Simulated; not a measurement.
Theory: DFT PBE, scalar-relativistic, plane waves, PAW. Settings: cutoff 420 eV, Γ-centred meshes spaced at most about 0.3 Å⁻¹ (2π included), Gaussian smearing. No spin polarisation.

All energies are static (0 K, no zero-point motion).

**Question.** Order these relaxed structures of LiBeF₃ by energy, lowest first, with the energy over the lowest of them.
1.

```
CELL_PARAMETERS angstrom
3.49782 0.00000 0.00000
0.00000 3.49782 0.00000
0.00000 0.00000 3.49782
ATOMIC_POSITIONS crystal
Li 0.50000 0.50000 0.50000
Be 0.00000 0.00000 0.00000
F 0.50000 0.00000 0.00000
F 0.00000 0.00000 0.50000
F 0.00000 0.50000 0.00000
```

2.

```
CELL_PARAMETERS angstrom
8.36564 -1.40888 0.00000
8.36564 1.40888 0.00000
-0.30926 0.00000 4.68829
ATOMIC_POSITIONS crystal
Li 0.65204 0.65204 0.40902
Li 0.35356 0.35356 0.47203
Be 0.00426 0.00426 0.60135
Be 0.23873 0.23873 0.94607
F 0.07954 0.07954 0.42093
F 0.92185 0.92185 0.42763
F 0.69285 0.69285 0.83925
F 0.31946 0.31946 0.83583
F 0.50877 0.50877 0.77111
F 0.23567 0.23567 0.27677
```

3.

```
CELL_PARAMETERS angstrom
2.76799 0.00000 0.00000
0.00000 2.61395 4.08271
0.00000 -2.61395 4.08271
ATOMIC_POSITIONS crystal
Li 0.50000 0.69394 0.69394
Be 0.00000 0.05478 0.05478
F 0.50000 0.94462 0.94462
F 0.00000 0.90516 0.40103
F 0.00000 0.40103 0.90516
```

**Answer.** 3 (0 meV/atom), 2 (42 meV/atom), 1 (295 meV/atom). Forms: cell 3 Amm2; cell 2 Cm; cell 1 cubic perovskite type, Pm-3m. Counting F atoms around Be and Li (those within 1.25 times the shortest such distance or 1.15 times the sum of covalent radii; a plus sign parts nearer from farther groups; the shortest distance is added where it is long for a bond; a slash parts the counts of unlike sites): cell 3 has Li 5, Be 4; cell 2 has Li 3+1/2+3, Be 4; cell 1 has Li 12 from 2.5 Å, Be 6. Origin: cell 1, invented; cell 2 and cell 3, each invented, then shaken at random and relaxed again. Shaken at random and relaxed again, cell 1 falls into cell 3, 295 meV/atom lower, so it is a saddle point or a shallow minimum.

Cells without such a test can be saddle points. Some candidate types were left out of the draw beforehand, so a known form may be missing.
